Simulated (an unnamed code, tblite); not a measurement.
## A script for Ga4Bi3P (GFN1-xTB)

These are simulated results from tblite 0.8.0, not measurements. The cell was built from a prototype and was relaxed with r2SCAN in plane waves (unnamed code). It may be hypothetical. All runs are without spin polarisation.

The symmetry is Pmm2 (No. 25, orthorhombic); conventional cell a = 4.313 Å, b = 8.696 Å, c = 6.116 Å, 28.67 Å³ an atom. Around P lie 4 Ga at 2.39–2.50 Å; around Ga lie 2 P at 2.50 Å and 2 Bi at 2.73 Å; around Bi lie 4 Ga at 2.70–2.73 Å; around Ga lie 1 P at 2.39 Å and 3 Bi at 2.72–2.79 Å; around Bi lie 4 Ga at 2.72–2.79 Å; around Ga lie 4 Bi at 2.70–2.72 Å.

tblite solves periodic systems at the zone centre alone, so the script builds a cluster of 2×1×2 conventional cells (32 atoms), which folds in a coarse mesh of k points.

The script, run.py:

```python
import json
from ase import Atoms
from ase.build import make_supercell
from ase.units import Bohr, GPa, Hartree
from tblite.interface import Calculator

atoms = Atoms(['P', 'Ga', 'Bi', 'Ga', 'Bi', 'Ga', 'Bi', 'Ga'],
              cell=[[4.31256147, 0.0, 0.0], [0.0, 8.69643456, 0.0], [0.0, 0.0, 6.11613349]],
              scaled_positions=[[0.0, 0.0, 0.000924258], [0.5, 0.0, 0.795682891], [0.5, 0.764086108, 0.501280165], [0.0, 0.77783071, 0.231959116], [0.0, 0.5, 0.003835289], [0.5, 0.5, 0.733078999], [0.5, 0.235913892, 0.501280165], [0.0, 0.22216929, 0.231959116]],
              pbc=True)
cluster = make_supercell(atoms, [[2, 0, 0], [0, 1, 0], [0, 0, 2]])
calc = Calculator('GFN1-xTB', cluster.numbers, cluster.positions / Bohr, lattice=cluster.cell[:] / Bohr, periodic=cluster.pbc)
calc.set('temperature', 0.02 / Hartree)
calc.set('max-iter', 150)
res = calc.singlepoint()
levels = res.get('orbital-energies') * Hartree
nv = round(res.get('orbital-occupations').sum() / 2)
cells = len(cluster) // len(atoms)
out = {'energy_per_cell': res.get('energy') * Hartree / cells, 'homo': levels[nv - 1], 'lumo': levels[nv],
       'stress': (-res.get('virial') * Hartree / cluster.get_volume() / GPa).tolist(), 'charges': res.get('charges')[:len(atoms)].tolist(), 'electrons': 2 * nv / cells}
json.dump(out, open('results.json', 'w'))
for key, value in out.items():
    print(key, value)
```

Command: `python run.py`.

What it printed:

```
------------------------------------------------------------
  cycle        total energy    energy error   density error
------------------------------------------------------------
      1     -57.74014412245  -5.7676017E+01   3.6896016E-01
      2     -55.70241739465   2.0377267E+00   3.3323198E-01
      3     -57.85143183563  -2.1490144E+00   2.4069965E-01
      4     -58.53337498649  -6.8194315E-01   8.6229725E-02
      5     -58.51328343860   2.0091548E-02   4.7198902E-02
      6     -58.54802491540  -3.4741477E-02   1.1654936E-02
      7     -58.54921469465  -1.1897792E-03   5.1606736E-03
      8     -58.54942265362  -2.0795897E-04   1.0909225E-03
      9     -58.54941646496   6.1886571E-06   1.0103752E-03
     10     -58.54944849743  -3.2032463E-05   3.1307986E-04
     11     -58.54944891891  -4.2148395E-07   7.7489799E-05
     12     -58.54944899107  -7.2165768E-08   4.6447477E-05
     13     -58.54944901781  -2.6732152E-08   1.6318947E-05
------------------------------------------------------------

energy_per_cell -398.30291468438924
homo -5.62444557628513
lumo -5.364645128618027
stress [[12.729433123388818, 9.916740497785086e-07, 1.0712106132156888e-06], [9.916740497945298e-07, 14.097684308387379, 1.0932040736595526e-06], [1.071210613352547e-06, 1.093204073676705e-06, 5.611508595994607]]
charges [-0.26299981801216354, 0.12176799916264679, 0.09190235977320471, 0.028343778291589156, 0.10487366603057957, -0.204119957814793, 0.09191330847009382, 0.028357369843983266]
electrons 32.0
```

The cycle table is in hartree for the whole cluster, and the lines after it are in eV (the energy for one cell). The printed stress is in GPa and positive in compression, and the pressure is its mean diagonal.

GFN1-xTB gives a gap of 0.26 eV. On the same cell, plane-wave PBE (unnamed code, 6×4×4 k points and the special points) gives no gap (an overlap of 0.53 eV at the points read) and r2SCAN no gap (an overlap of 0.32 eV at the points read); on shared hosts these took about 62 and 120 core-seconds on the 8-atom cell. Spin-orbit coupling, left out in all these runs, can cut or reorder the gap by tenths of an eV, up to about 1 eV with Pb or Bi. xTB was fitted to molecules, so gaps, charges and pressures of solids can be far off, and the gap also depends on the size of the cluster.

The same script was run on cells scaled at fixed shape and fractional coordinates:

```json
{"volume (Å³/atom)": "25.23", "energy (meV/atom)": "375.6", "pressure (GPa, positive in compression)": "25.95", "gap (eV)": "0.33"}
{"volume (Å³/atom)": "26.95", "energy (meV/atom)": "147.7", "pressure (GPa, positive in compression)": "17.05", "gap (eV)": "0.29"}
{"volume (Å³/atom)": "28.67", "energy (meV/atom)": "0.0", "pressure (GPa, positive in compression)": "10.81", "gap (eV)": "0.26"}
{"volume (Å³/atom)": "30.39", "energy (meV/atom)": "-90.8", "pressure (GPa, positive in compression)": "6.35", "gap (eV)": "0.23"}
{"volume (Å³/atom)": "32.11", "energy (meV/atom)": "-140.6", "pressure (GPa, positive in compression)": "3.09", "gap (eV)": "0.21"}
```

The minimum lies beyond the largest of these volumes.

xTB was fitted mostly to molecules, and a small cluster samples few k points, so gaps, pressures and kinks along a curve can be far from a solid's.

Spin-orbit coupling is left out; in compounds of Pb, Bi, Tl or Hg it can lower a gap by up to about 1 eV, split its edges or invert the bands.
